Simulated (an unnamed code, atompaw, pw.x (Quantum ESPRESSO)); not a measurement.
**From atom to crystal: PAW (atompaw) potential for Ca (Z = 20)**

- Element: Ca
- Generator: atompaw 4.2.0.5
- Type: PAW
- Functional: PBE
- Relativity: scalar-relativistic
- Frozen core: [Ne]
- Valence charge: 10
- Reference configuration: 3s2 3p6 3d0 4s1.5 4p0.5
- Partial waves: 3s (bound): rc 1.75 bohr; 4s (bound): rc 3.00 bohr; 3p (bound): rc 1.35 bohr; 4p (bound): rc 3.00 bohr; 3d (bound, empty): rc 3.00 bohr; 3d channel at 3.75 Ry: rc 3.00 bohr; 4f channel at 0.15 Ry: rc 3.00 bohr; 4f channel at 1.4 Ry: rc 3.00 bohr
- Local potential: troulliermartins scheme with l = 4 at 0.5 Ry, radius 2.60 bohr
- Core correction: smooth core density matched at 1.75 bohr
- Augmentation charge: sinc compensation charge, radius 2.80 bohr; PAW radius 3.00 bohr; waves and projectors: custom polynom vanderbiltortho

Atomic tests: cutoffs needed: 30 Ry and 55 Ry (the cutoffs (Ry, on a coarse ladder) from which the occupation-weighted sum of valence levels, in a spherical-Bessel basis at the reference potential, stays within 10 and 1 mRy of its value at 400 Ry); ghost test: no extra level below or beside the all-electron valence levels (s, p, d, f tested) (spherical-Bessel basis up to 400 Ry, 20 bohr box); lowest eigenvalue of the overlap operator: 0.45 (s channel).

Crystal test: sc Ca in pw.x 7.5, no spin, 9³ k-points, Fermi–Dirac smearing 0.01 Ry, cutoffs 70/700 Ry. The reference is all-electron LAPW (unnamed code) with the same functional, mesh and smearing; V0 and B0 come from Birch–Murnaghan fits to the pressures at five volumes. Errors are pseudo minus all-electron; Δ is the rms difference of the E(V) curves that follow from these fits, minima aligned, over ±6 % about the mean V0. Mesh and smearing are coarse, so the numbers serve the comparison and aren't converged zero-temperature values; the lattice is a test structure that the element need not adopt.

```tsv
V (Å³/atom)	P all-electron (GPa)	P pseudo (GPa)
42.077	0.56	1.26
43.185	0.26	0.86
44.292	-0.01	0.59
45.399	-0.26	0.28
46.507	-0.48	-0.03
```

All-electron: a0 = 3.537 Å (V0 = 44.24 Å³/atom), B0 = 10.4 GPa.

Pseudopotential: mean pressure error (GPa): +0.58; a0 (Å): 3.594; a0 error (%): +1.63; B0 error (%): +11.4; Δ (meV/atom): 5.2. This is a poor potential for the solid.

At the middle volume, how do free energy and pressure move when the wave cutoff is lowered (ecutrho held at 700 Ry)?

| cutoff (Ry) | shift of F (meV/atom) | shift of P (GPa) |
| --- | --- | --- |
| 32 | +58.4 | -1.41 |
| 42 | +21.8 | -0.03 |
| 56 | +7.1 | -0.16 |

Input at the middle volume:

```
&control
  calculation='scf', prefix='x', pseudo_dir='./', outdir='./tmp', tstress=.true., disk_io='low'
/
&system
  ibrav=0, nat=1, ntyp=1, ecutwfc=70, ecutrho=700, nbnd=12,
  occupations='smearing', smearing='fd', degauss=0.01
/
&electrons
  conv_thr=1e-09, mixing_beta=0.4, electron_maxstep=70
/
ATOMIC_SPECIES
Ca 1.0 Ca.UPF
CELL_PARAMETERS angstrom
  3.53814068 0.00000000 0.00000000
  0.00000000 3.53814068 0.00000000
  0.00000000 0.00000000 3.53814068
ATOMIC_POSITIONS crystal
Ca 0.0000 0.0000 0.0000
K_POINTS automatic
9 9 9 0 0 0
```

```bash
pw.x < Ca.scf.in > Ca.scf.out
```

Lines of the output:

```
Message from routine setup:
     using ibrav=0 with symmetry is DISCOURAGED, use correct ibrav instead
     lattice parameter (alat)  =       6.6861  a.u.
     unit-cell volume          =     298.8972 (a.u.)^3
     number of electrons       =        10.00
     number of Kohn-Sham states=           12
     kinetic-energy cutoff     =      70.0000  Ry
     charge density cutoff     =     700.0000  Ry
     scf convergence threshold =      1.0E-09
     Exchange-correlation= SLA PW PBX PBC
     number of k points=    35  Fermi-Dirac smearing, width (Ry)=  0.0100
     iteration #  1     ecut=    70.00 Ry     beta= 0.40
     c_bands:  1 eigenvalues not converged
     c_bands:  1 eigenvalues not converged
     c_bands:  4 eigenvalues not converged
     c_bands:  1 eigenvalues not converged
     c_bands:  1 eigenvalues not converged
     c_bands:  1 eigenvalues not converged
     total energy              =    -133.48728455 Ry
     estimated scf accuracy    <       0.00241927 Ry
     iteration #  2     ecut=    70.00 Ry     beta= 0.40
     c_bands:  1 eigenvalues not converged
     total energy              =    -133.48899831 Ry
     estimated scf accuracy    <       0.00052822 Ry
     iteration #  3     ecut=    70.00 Ry     beta= 0.40
     c_bands:  1 eigenvalues not converged
     total energy              =    -133.48995619 Ry
     estimated scf accuracy    <       0.00026753 Ry
     iteration #  4     ecut=    70.00 Ry     beta= 0.40
     [... 1 repeated lines left out ...]
     total energy              =    -133.49007424 Ry
     estimated scf accuracy    <       0.00001616 Ry
     iteration #  5     ecut=    70.00 Ry     beta= 0.40
     [... 1 repeated lines left out ...]
     total energy              =    -133.49018216 Ry
     estimated scf accuracy    <       0.00000172 Ry
     iteration #  6     ecut=    70.00 Ry     beta= 0.40
     [... 1 repeated lines left out ...]
     total energy              =    -133.49019282 Ry
     estimated scf accuracy    <       0.00000034 Ry
     iteration #  7     ecut=    70.00 Ry     beta= 0.40
     total energy              =    -133.49019310 Ry
     estimated scf accuracy    <       0.00000002 Ry
     iteration #  8     ecut=    70.00 Ry     beta= 0.40
     [... 2 repeated lines left out ...]
     total energy              =    -133.49019343 Ry
     estimated scf accuracy    <       0.00000002 Ry
     iteration #  9     ecut=    70.00 Ry     beta= 0.40
     the Fermi energy is     4.4608 ev
!    total energy              =    -133.49019344 Ry
     estimated scf accuracy    <          3.2E-10 Ry
     smearing contrib. (-TS)   =      -0.00521182 Ry
     convergence has been achieved in   9 iterations
          total   stress  (Ry/bohr**3)                   (kbar)     P=        5.90
```

The 8 pw.x runs together took about 7.4 min on one core of a shared server CPU.
